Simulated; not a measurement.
## Be2ZnO3 (I-4m2) at 2 levels of theory

One geometry, relaxed with PBE; plane waves with PAW potentials, scalar-relativistic. No spin polarisation. Gaps are the least over mesh and band path; pressure is positive in compression.

Space group I-4m2 (No. 119). a = 2.844 Å, b = 2.844 Å, c = 12.659 Å, α = 90.00°, β = 90.00°, γ = 90.00°
```tsv
atom	site	symmetry	x	y	z
Be	4e	2mm.	0.5000	0.5000	0.3221
Zn	2b	-4m2	0.5000	0.5000	0.0000
O	4f	2mm.	0.0000	0.5000	0.3931
O	2d	-4m2	0.5000	0.0000	0.2500
```

```tsv
level	cutoff (eV)	k mesh	gap (eV)	pressure (GPa)
PBE	420	12×12×12	3.08	0.0
```

**Question.** What comes out on the same cell with PBEsol?

**Answer.**
| level | cutoff (eV) | k mesh | gap (eV) | pressure (GPa) |
| --- | --- | --- | --- | --- |
| PBEsol | 420 | 12×12×12 | 2.99 | -5.5 |

The structure comes from a generated guess; another structure or a mixture of phases may lie lower.

Time and hardware: 3 of the runs behind this (inputs of 6 atoms) needed 77 s to 2.7 min of wall time each, on one thread of Arm Neoverse V2. The hosts were shared with other jobs. The program was a development build.
